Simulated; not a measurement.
**W(100) with 4 layers of random W-Zn, 2x2: scattering by chemical disorder**

Wanted: resistance against the alloy's length, first W(100) with 4 layers of random W-Zn, 2x2.

Calculated with an electronic-structure code; plane-wave DFT, PBE, PAW files; ballistic transport by layer matching (Landauer), zero bias; PAW set soft_1.

## 1. Set-up

The cell holds 56 atoms: 52 W and 4 Zn. Its edges and angles: a = 6.330 Å, b = 6.330 Å, c = 22.154 Å, α = 90.0°, β = 90.0°, γ = 90.0°. It derives from W. Regions: lead, 40 atoms (40 W); scattering region, 16 atoms (4 Zn and 12 W). The structure is stacked along c, and the current runs across the ab planes.

## 2. With 4 alloy layers

In 4 layers a share of 0.25 of the sites is given to Zn at random. The layers about the cell's end stay perfect and serve as the lead. Disorder leaves little or no symmetry, which makes such runs dear. Energies from -0.05 to 0.05 eV in steps of 0.05 eV are too few for the program's thermal sum, so it prints no conductance; for a metal the transmission near the Fermi level serves, at a fraction of the cost.

File input.yaml:

```yaml
crystal:
  lattice:
    - [6.3296, 0.0, 0.0]
    - [0.0, 6.3296, 0.0]
    - [0.0, 0.0, 22.1536]
  atoms:
    - { symbol: W, position: [0.0, 0.0, 0.0357142857] }
    - { symbol: W, position: [0.0, 0.5, 0.0357142857] }
    - { symbol: W, position: [0.5, 0.0, 0.0357142857] }
    - { symbol: W, position: [0.5, 0.5, 0.0357142857] }
    - { symbol: W, position: [0.25, 0.25, 0.1071428571] }
    - { symbol: W, position: [0.25, 0.75, 0.1071428571] }
    - { symbol: W, position: [0.75, 0.25, 0.1071428571] }
    - { symbol: W, position: [0.75, 0.75, 0.1071428571] }
    - { symbol: W, position: [0.0, 0.0, 0.1785714286] }
    - { symbol: W, position: [0.0, 0.5, 0.1785714286] }
    - { symbol: W, position: [0.5, 0.0, 0.1785714286] }
    - { symbol: W, position: [0.5, 0.5, 0.1785714286] }
    - { symbol: W, position: [0.25, 0.25, 0.25] }
    - { symbol: W, position: [0.25, 0.75, 0.25] }
    - { symbol: W, position: [0.75, 0.25, 0.25] }
    - { symbol: W, position: [0.75, 0.75, 0.25] }
    - { symbol: W, position: [0.0, 0.0, 0.3214285714] }
    - { symbol: W, position: [0.0, 0.5, 0.3214285714] }
    - { symbol: W, position: [0.5, 0.0, 0.3214285714] }
    - { symbol: W, position: [0.5, 0.5, 0.3214285714] }
    - { symbol: Zn, position: [0.25, 0.25, 0.3928571429] }
    - { symbol: W, position: [0.25, 0.75, 0.3928571429] }
    - { symbol: W, position: [0.75, 0.25, 0.3928571429] }
    - { symbol: W, position: [0.75, 0.75, 0.3928571429] }
    - { symbol: W, position: [0.0, 0.0, 0.4642857143] }
    - { symbol: W, position: [0.0, 0.5, 0.4642857143] }
    - { symbol: Zn, position: [0.5, 0.0, 0.4642857143] }
    - { symbol: W, position: [0.5, 0.5, 0.4642857143] }
    - { symbol: W, position: [0.25, 0.25, 0.5357142857] }
    - { symbol: W, position: [0.25, 0.75, 0.5357142857] }
    - { symbol: W, position: [0.75, 0.25, 0.5357142857] }
    - { symbol: W, position: [0.75, 0.75, 0.5357142857] }
    - { symbol: Zn, position: [0.0, 0.0, 0.6071428571] }
    - { symbol: W, position: [0.0, 0.5, 0.6071428571] }
    - { symbol: W, position: [0.5, 0.0, 0.6071428571] }
    - { symbol: Zn, position: [0.5, 0.5, 0.6071428571] }
    - { symbol: W, position: [0.25, 0.25, 0.6785714286] }
    - { symbol: W, position: [0.25, 0.75, 0.6785714286] }
    - { symbol: W, position: [0.75, 0.25, 0.6785714286] }
    - { symbol: W, position: [0.75, 0.75, 0.6785714286] }
    - { symbol: W, position: [0.0, 0.0, 0.75] }
    - { symbol: W, position: [0.0, 0.5, 0.75] }
    - { symbol: W, position: [0.5, 0.0, 0.75] }
    - { symbol: W, position: [0.5, 0.5, 0.75] }
    - { symbol: W, position: [0.25, 0.25, 0.8214285714] }
    - { symbol: W, position: [0.25, 0.75, 0.8214285714] }
    - { symbol: W, position: [0.75, 0.25, 0.8214285714] }
    - { symbol: W, position: [0.75, 0.75, 0.8214285714] }
    - { symbol: W, position: [0.0, 0.0, 0.8928571429] }
    - { symbol: W, position: [0.0, 0.5, 0.8928571429] }
    - { symbol: W, position: [0.5, 0.0, 0.8928571429] }
    - { symbol: W, position: [0.5, 0.5, 0.8928571429] }
    - { symbol: W, position: [0.25, 0.25, 0.9642857143] }
    - { symbol: W, position: [0.25, 0.75, 0.9642857143] }
    - { symbol: W, position: [0.75, 0.25, 0.9642857143] }
    - { symbol: W, position: [0.75, 0.75, 0.9642857143] }
kpoints:
  mp_grid: { grid: [4, 4, 1] }
hamiltonian:
  xc: pbe
  pseudopotentials: { kind: paw, paw: { folder: soft_1 } }
scf:
  occupations: { method: fermi_dirac, width: 0.1 }
output:
  transmission: { leads: [[0, 4]], kmesh: [8, 8], e_range: [-0.05, 0.05], de: 0.05 }
  write_potential: true
  write_density: true
  volumetric_format: npy
```

Launch:

```sh
$ dft run input.yaml --threads 4 --pin off --max-ram 15360MiB --backend cpu --events-out ev --progress --plain --runs-dir out
```

Numbers of over 12 decimals in the logs are rounded to 6 here.

The program printed:

```text
Engine: dft, aarch64-unknown-linux-gnu
Pseudopotentials: kind: paw
Pseudopotential: W, paw, valence charge 14, recommended cutoff 420 eV (normal), soft_1/W.paw
Pseudopotential: Zn, paw, valence charge 12, recommended cutoff 420 eV (normal), soft_1/Zn.paw
Functional definition: PBE
  parameter kappa = 0.804
  parameter beta = 0.066725
  exchange = pbe_x(kappa = kappa, mu = beta*pi^2/3)
  correlation = pbe_c(beta = beta)
Crystal: 56 atoms, lattice volume = 887.558 Å³
Basis set: ecut = 420 eV, 17351 PW (Γ)
Bands: 466, of which v1, the nominal top of the filled ones, is band 388 counted from 1 (387 counted from 0)
Symmetry: 2 space group operations
Space group: Cm (ITA 8), of the structure as read, at distance tolerance 9.6e-5 Å
k-points: 7 of 16 (time reversal used)
Non-local potential: W, projectors of the file, l = 0: 3, l = 1: 2, l = 2: 2, l = 3: 1
Non-local potential: Zn, projectors of the file, l = 0: 2, l = 1: 2, l = 2: 3, l = 3: 1
PAW form: soft (Blöchl's): semilocal exchange-correlation on the pseudo side does not see the compensation charge
PAW one-centre angular grid: W, 590 points (default); XC on 64 Gauss nodes
PAW one-centre angular grid: Zn, 590 points (default); XC on 64 Gauss nodes
Initial density: superposition of atomic densities (chi_scale 0.1, normalization cell, long waves of neutral atoms (reshape's long-wave potential 4.14 eV rms, cloud 2.84 Å wide))
Initial wavefunctions: pseudopotential atomic-orbital guess
Functional: x = pbe(κ = 0.804, μ = 0.219515), c = pbe(β = 0.066725)
SCF iter   1: F=—  HF=-553350.898924 eV  |F-HF|=—  |Δ(HF+E_count)|=         —  Δρ=6.62e-2  dr2=3.95e1  ethr=3.10e-3  ⟨swp⟩=5.7  Hψ=12400  notcnv=0
preconditioner: auto → Kerker (q_TF=auto, 2.668 Å⁻¹)  [metal: Δε(μ)=0.026 eV  Ē_g=5.970 eV  σ=0.100 eV  W_gap=0.06  n_scr=286 (ndim 8)  ℏωp=23.6 eV  f_vac=0.000  D(μ)=25.90/eV (n_scr^D=204)]
SCF iter   2: F=—  HF=-553342.793741 eV  |F-HF|=—  |Δ(HF+E_count)|=    8.11e0  Δρ=3.77e-2  dr2=1.31e1  ethr=3.10e-3  ⟨swp⟩=2.0  Hψ=5493  notcnv=0  defer=44
SCF iter   3: F=—  HF=-553339.466178 eV  |F-HF|=—  |Δ(HF+E_count)|=    3.33e0  Δρ=1.16e-2  dr2=7.69e-1  ethr=1.68e-3  ⟨swp⟩=2.4  Hψ=4974  notcnv=0  defer=44
SCF iter   4: F=—  HF=-553339.038764 eV  |F-HF|=—  |Δ(HF+E_count)|=   4.27e-1  Δρ=4.37e-3  dr2=9.30e-2  ethr=9.92e-5  ⟨swp⟩=2.7  Hψ=5566  notcnv=0  defer=15
SCF iter   5: F=—  HF=-553339.038822 eV  |F-HF|=—  |Δ(HF+E_count)|=   5.86e-5  Δρ=6.68e-4  dr2=5.34e-3  ethr=1.20e-5  ⟨swp⟩=2.1  Hψ=4210  notcnv=0  defer=11
SCF iter   6: F=—  HF=-553339.038687 eV  |F-HF|=—  |Δ(HF+E_count)|=   1.35e-4  Δρ=2.35e-4  dr2=6.57e-4  ethr=6.88e-7  ⟨swp⟩=2.0  Hψ=4199  notcnv=0  defer=11
SCF iter   7: F=—  HF=-553339.038872 eV  |F-HF|=—  |Δ(HF+E_count)|=   1.84e-4  Δρ=1.70e-4  dr2=2.55e-4  ethr=8.46e-8  ⟨swp⟩=2.0  Hψ=4423  notcnv=0  defer=11
SCF iter   8: F=—  HF=-553339.038817 eV  |F-HF|=—  |Δ(HF+E_count)|=   5.50e-5  Δρ=5.60e-5  dr2=5.61e-5  ethr=3.28e-8  ⟨swp⟩=2.0  Hψ=4495  notcnv=0  defer=11
SCF iter   9: F=—  HF=-553339.038231 eV  |F-HF|=—  |Δ(HF+E_count)|=   5.86e-4  Δρ=1.61e-5  dr2=9.27e-6  ethr=7.23e-9  ⟨swp⟩=2.0  Hψ=4368  notcnv=0  defer=11
SCF iter  10: F=—  HF=-553339.038231 eV  |F-HF|=—  |Δ(HF+E_count)|=   5.52e-8  Δρ=3.34e-6  dr2=2.78e-7  ethr=1.19e-9  ⟨swp⟩=2.0  Hψ=4322  notcnv=0  defer=11
SCF iter  11: F=-553339.038231 eV  HF=-553339.038231 eV  |F-HF|=1.63e-8  |Δ(HF+E_count)|=   1.20e-8  Δρ=1.18e-6  dr2=1.50e-8  ethr=1.29e-11  ⟨swp⟩=8.7  Hψ=8372  notcnv=0
SCF 1 converged in 11 iterations: F = -553339.038231 eV  dr2 = 1.50e-8
  greatest PAW one-centre occupation: 0.999 electrons in one spin orbital (limit 2), on the W atom at site 34 (counted from 0), in its partial waves of l = 0
transmission: 60 of 588 steps passed
transmission: 126 of 588 steps passed
[...]
transmission: 588 of 588 steps passed
SCF converged after 11 iterations
Free energy (F): -553339.038231 eV
Harris-Foulkes:  -553339.038231 eV  (|F-HF|=1.63e-8)
Internal energy: -553338.042134 eV  (E = F + TS)
E sigma→0 (E₀):  -553338.540182 eV
Entropy (-TS):   -0.996097 eV (-17.787 meV/atom)
Fermi energy:    21.416658 eV
--- Per-component energies (eV) ---
  E_band       = -4288.446021
  E_kinetic    = 22511.526363
  E_local      = -35529.205555  (includes V_loc(G=0)·N_el)
  E_nonlocal   = 1942.015319
  E_hartree    = 14566.746538
  E_xc         = -14233.054742
  E_vxc        = -12232.733443  (∫ρ·V_xc dr)
  E_paw        = -453629.016614  (= ΣΔE_a)
  E_vpaw       = -10113.544847  (= ΣTr[D̂ρ^β])
  E_aug_tail   = 0.006620  (compensation charges beyond the density's cutoff)
  E_ewald      = -88967.060062
  E_smearing   = -0.996097  (= −TS)
  E_closure    = 0.000000  (closes the sum)
  Σ components = -553339.038231   (vs F -553339.038231, Δ=0.00e0)
--- Band table (eV; the first three rows and the last of 7) ---
  k-point 0: bands = [... 384 lower, 21.3762, 21.4634, 21.5185, 21.5441, 21.5636, 21.5839, 21.5850, 21.6121, ... 74 higher]
  k-point 1: bands = [... 384 lower, 21.1886, 21.2495, 21.3135, 21.3556, 21.3836, 21.5175, 21.5373, 21.5852, ... 74 higher]
  k-point 2: bands = [... 384 lower, 21.2418, 21.3368, 21.3787, 21.4749, 21.5049, 21.5935, 21.6259, 21.7399, ... 74 higher]
  k-point 6: bands = [... 384 lower, 20.8080, 21.0537, 21.0793, 21.2862, 21.3685, 21.4362, 21.5565, 21.5659, ... 74 higher]
--- Transmission ---
  basis      : 349 plane waves across, 28 finite elements along
  points     : 21, standing for a mesh of 8 x 8
  energies   : 3 from -0.050000 to 0.050000 eV about the Fermi level, 0.050000 eV apart; the leads are filled to 0.000000 eV, and channels, transmission and decay are at 0.000000 eV
  crystal 0  : W4, at the sites [0, 4], period 1.5824 Å, over 15.82 Å; its Hamiltonian steps by up to 41.8 meV: too much for a lead, lay more layers or, if its atoms are ordered, name the step of that order
    offset         : up to 0.0000 Å between an atom of the period and one for which it stands
    channels       : 5.281250e0 a spin
    conductance    : none, the energies end too early or step too widely for 300 K: set another output.transmission.e_range or a lower de, or, where they end at an eighth of basis.ecutwfc, a higher one
    slowest decay  : 0.0362 /Å at (0.5000, 0.5000)
  junction   : crystal 0 to crystal 0, 0.70 to 21.27 Å
    transmission   : 1.624885e0 a spin
    conductance    : none, the energies end too early or step too widely for 300 K: set another output.transmission.e_range or a lower de, or, where they end at an eighth of basis.ecutwfc, a higher one
```

It took 13 min on 4 threads of Arm Neoverse V1, shared host; peak memory 7.5 GiB; 45 min of CPU time.

This step gave:

| Item | Value |
| --- | --- |
| free energy | -553339.0382 eV |
| energy at zero smearing | -553338.5402 eV |
| Fermi energy | 21.42 eV |
| cell area | 40.06 Å² |
| transmission per spin nearest the Fermi level | 1.625 |
| open channels per spin nearest the Fermi level | 5.281 |
| step of the lead's potential | 41.8 meV |

Per spin. Transmission, zone mean against energy, zero at the Fermi level:

| energy (eV) | transmission, zone mean |
| --- | --- |
| -0.0500 | 1.58 |
| 0.0000 | 1.62 |
| 0.0500 | 1.64 |

Per spin. The open channels, zone mean, lead by energy, zero at the Fermi level:

| energy (eV) | open channels, zone mean, lead |
| --- | --- |
| -0.0500 | 4.94 |
| 0.0000 | 5.28 |
| 0.0500 | 5.78 |

Transmission over k1 and k2. At 0.0000 eV from the Fermi level.

Ten even steps from '0' (0.00) to '9' (6.72):
```
00111100
11023200
11279721
01399931
11279721
10023201
00011110
00110110
```
Columns: k1 (b1) from -0.5 to 0.375; rows upwards: k2 (b2) from -0.5 to 0.375.

Open channels over k1 and k2. At 0.0000 eV from the Fermi level.

Ten even steps from '0' (0.0) to '9' (14.0):
```
10223220
12155512
22599952
23599953
22599952
12155512
10223220
01122211
```
Columns: k1 (b1) from -0.5 to 0.375; rows upwards: k2 (b2) from -0.5 to 0.375.

Over the solved energies the transmission per spin lies between 1.58 and 1.64, out of 5.33 channels of the lead on average (up to 5.78). The log calls the step of a lead's potential too much.

## 3. With 8 alloy layers

In 8 layers a share of 0.25 of the sites is given to Zn at random. A fresh draw is used; the growth of the resistance with length is what counts.

System of this step: W(100) with 8 layers of random W-Zn, 2x2. The cell holds 72 atoms: 64 W and 8 Zn. Cell: a = 6.330 Å, b = 6.330 Å, c = 28.483 Å, α = 90.0°, β = 90.0°, γ = 90.0°. It derives from W. Regions: lead, 40 atoms (40 W); scattering region, 32 atoms (24 W and 8 Zn). The structure is stacked along c, and the current runs across the ab planes.

File input.yaml:

```yaml
crystal:
  lattice:
    - [6.3296, 0.0, 0.0]
    - [0.0, 6.3296, 0.0]
    - [0.0, 0.0, 28.4832]
  atoms:
    - { symbol: W, position: [0.0, 0.0, 0.0277777778] }
    - { symbol: W, position: [0.0, 0.5, 0.0277777778] }
    - { symbol: W, position: [0.5, 0.0, 0.0277777778] }
    - { symbol: W, position: [0.5, 0.5, 0.0277777778] }
    - { symbol: W, position: [0.25, 0.25, 0.0833333333] }
    - { symbol: W, position: [0.25, 0.75, 0.0833333333] }
    - { symbol: W, position: [0.75, 0.25, 0.0833333333] }
    - { symbol: W, position: [0.75, 0.75, 0.0833333333] }
    - { symbol: W, position: [0.0, 0.0, 0.1388888889] }
    - { symbol: W, position: [0.0, 0.5, 0.1388888889] }
    - { symbol: W, position: [0.5, 0.0, 0.1388888889] }
    - { symbol: W, position: [0.5, 0.5, 0.1388888889] }
    - { symbol: W, position: [0.25, 0.25, 0.1944444444] }
    - { symbol: W, position: [0.25, 0.75, 0.1944444444] }
    - { symbol: W, position: [0.75, 0.25, 0.1944444444] }
    - { symbol: W, position: [0.75, 0.75, 0.1944444444] }
    - { symbol: W, position: [0.0, 0.0, 0.25] }
    - { symbol: W, position: [0.0, 0.5, 0.25] }
    - { symbol: W, position: [0.5, 0.0, 0.25] }
    - { symbol: W, position: [0.5, 0.5, 0.25] }
    - { symbol: W, position: [0.25, 0.25, 0.3055555556] }
    - { symbol: W, position: [0.25, 0.75, 0.3055555556] }
    - { symbol: W, position: [0.75, 0.25, 0.3055555556] }
    - { symbol: W, position: [0.75, 0.75, 0.3055555556] }
    - { symbol: W, position: [0.0, 0.0, 0.3611111111] }
    - { symbol: W, position: [0.0, 0.5, 0.3611111111] }
    - { symbol: W, position: [0.5, 0.0, 0.3611111111] }
    - { symbol: W, position: [0.5, 0.5, 0.3611111111] }
    - { symbol: W, position: [0.25, 0.25, 0.4166666667] }
    - { symbol: Zn, position: [0.25, 0.75, 0.4166666667] }
    - { symbol: W, position: [0.75, 0.25, 0.4166666667] }
    - { symbol: W, position: [0.75, 0.75, 0.4166666667] }
    - { symbol: Zn, position: [0.0, 0.0, 0.4722222222] }
    - { symbol: W, position: [0.0, 0.5, 0.4722222222] }
    - { symbol: W, position: [0.5, 0.0, 0.4722222222] }
    - { symbol: Zn, position: [0.5, 0.5, 0.4722222222] }
    - { symbol: Zn, position: [0.25, 0.25, 0.5277777778] }
    - { symbol: W, position: [0.25, 0.75, 0.5277777778] }
    - { symbol: W, position: [0.75, 0.25, 0.5277777778] }
    - { symbol: W, position: [0.75, 0.75, 0.5277777778] }
    - { symbol: W, position: [0.0, 0.0, 0.5833333333] }
    - { symbol: W, position: [0.0, 0.5, 0.5833333333] }
    - { symbol: W, position: [0.5, 0.0, 0.5833333333] }
    - { symbol: W, position: [0.5, 0.5, 0.5833333333] }
    - { symbol: W, position: [0.25, 0.25, 0.6388888889] }
    - { symbol: Zn, position: [0.25, 0.75, 0.6388888889] }
    - { symbol: W, position: [0.75, 0.25, 0.6388888889] }
    - { symbol: W, position: [0.75, 0.75, 0.6388888889] }
    - { symbol: Zn, position: [0.0, 0.0, 0.6944444444] }
    - { symbol: W, position: [0.0, 0.5, 0.6944444444] }
    - { symbol: Zn, position: [0.5, 0.0, 0.6944444444] }
    - { symbol: Zn, position: [0.5, 0.5, 0.6944444444] }
    - { symbol: W, position: [0.25, 0.25, 0.75] }
    - { symbol: W, position: [0.25, 0.75, 0.75] }
    - { symbol: W, position: [0.75, 0.25, 0.75] }
    - { symbol: W, position: [0.75, 0.75, 0.75] }
    - { symbol: W, position: [0.0, 0.0, 0.8055555556] }
    - { symbol: W, position: [0.0, 0.5, 0.8055555556] }
    - { symbol: W, position: [0.5, 0.0, 0.8055555556] }
    - { symbol: W, position: [0.5, 0.5, 0.8055555556] }
    - { symbol: W, position: [0.25, 0.25, 0.8611111111] }
    - { symbol: W, position: [0.25, 0.75, 0.8611111111] }
    - { symbol: W, position: [0.75, 0.25, 0.8611111111] }
    - { symbol: W, position: [0.75, 0.75, 0.8611111111] }
    - { symbol: W, position: [0.0, 0.0, 0.9166666667] }
    - { symbol: W, position: [0.0, 0.5, 0.9166666667] }
    - { symbol: W, position: [0.5, 0.0, 0.9166666667] }
    - { symbol: W, position: [0.5, 0.5, 0.9166666667] }
    - { symbol: W, position: [0.25, 0.25, 0.9722222222] }
    - { symbol: W, position: [0.25, 0.75, 0.9722222222] }
    - { symbol: W, position: [0.75, 0.25, 0.9722222222] }
    - { symbol: W, position: [0.75, 0.75, 0.9722222222] }
kpoints:
  mp_grid: { grid: [4, 4, 1] }
hamiltonian:
  xc: pbe
  pseudopotentials: { kind: paw, paw: { folder: soft_1 } }
scf:
  occupations: { method: fermi_dirac, width: 0.1 }
output:
  transmission: { leads: [[0, 4]], kmesh: [8, 8], e_range: [-0.05, 0.05], de: 0.05 }
  write_potential: true
  write_density: true
  volumetric_format: npy
```

The program printed:

```text
[...]
Crystal: 72 atoms, lattice volume = 1141.146 Å³
Basis set: ecut = 420 eV, 22299 PW (Γ)
Bands: 596, of which v1, the nominal top of the filled ones, is band 496 counted from 1 (495 counted from 0)
Symmetry: 1 space group operations
[...]
k-points: 10 of 16 (time reversal used)
[...]
SCF iter   1: F=—  HF=-691260.459448 eV  |F-HF|=—  |Δ(HF+E_count)|=         —  Δρ=6.88e-2  dr2=1.05e2  ethr=3.10e-3  ⟨swp⟩=6.1  Hψ=23886  notcnv=0
[...]
SCF iter  13: F=-691243.378904 eV  HF=-691243.378904 eV  |F-HF|=7.68e-9  |Δ(HF+E_count)|=   3.46e-8  Δρ=4.05e-7  dr2=8.62e-9  ethr=1.01e-11  ⟨swp⟩=3.0  Hψ=9646  notcnv=0
SCF 1 converged in 13 iterations: F = -691243.378904 eV  dr2 = 8.62e-9
[...]
transmission: 123 of 1224 steps passed
transmission: 249 of 1224 steps passed
[...]
transmission: 1224 of 1224 steps passed
SCF converged after 13 iterations
Free energy (F): -691243.378904 eV
[...]
Internal energy: -691242.105486 eV  (E = F + TS)
E sigma→0 (E₀):  -691242.742195 eV
Entropy (-TS):   -1.273418 eV (-17.686 meV/atom)
Fermi energy:    20.948962 eV
[...]
--- Band table (eV; the first three rows and the last of 10) ---
  k-point 0: bands = [... 492 lower, 20.8825, 20.8971, 20.9666, 20.9871, 21.0232, 21.0308, 21.0635, 21.1051, ... 96 higher]
  k-point 1: bands = [... 492 lower, 20.7986, 20.8181, 20.8889, 20.9241, 20.9587, 21.0080, 21.0233, 21.0493, ... 96 higher]
  k-point 2: bands = [... 492 lower, 20.8689, 20.8889, 20.9592, 21.0875, 21.1307, 21.1464, 21.1590, 21.1644, ... 96 higher]
  k-point 9: bands = [... 492 lower, 20.5123, 20.6220, 20.7045, 20.8694, 20.9105, 20.9688, 21.0366, 21.1673, ... 96 higher]
--- Transmission ---
  basis      : 349 plane waves across, 36 finite elements along
  points     : 34, standing for a mesh of 8 x 8
[...]
channels       : 5.281250e0 a spin
[...]
slowest decay  : 0.0379 /Å at (0.5000, 0.5000)
  junction   : crystal 0 to crystal 0, 2.28 to 29.18 Å
    transmission   : 1.254843e0 a spin
[...]
```

Wall time 30 min (4 threads); peak memory 8.2 GiB; 1.7 h of CPU time.

Numbers from this step:

| Property | Result |
| --- | --- |
| free energy | -691243.3789 eV |
| energy at zero smearing | -691242.7422 eV |
| Fermi energy | 20.95 eV |
| transmission per spin nearest the Fermi level | 1.255 |
| step of the lead's potential | 14.3 meV |

Per spin. Table of transmission, zone mean by energy, zero at the Fermi level:

| energy (eV) | transmission, zone mean |
| --- | --- |
| -0.0500 | 1.20 |
| 0.0000 | 1.25 |
| 0.0500 | 1.25 |

Over the solved energies the transmission per spin lies between 1.20 and 1.25, out of 5.20 channels of the lead on average (up to 5.66).

[end of part 1 of 2]

[Logs are printed without paths, hosts, clocks, repeated set-up lines and the standing remarks that a program may print on its own settings, such as how far it seeks lower states.]

[Hosts, paths, dates, database ids (printed as entryN), source tags and the programs' standing remarks are cut or masked in the printed files.]
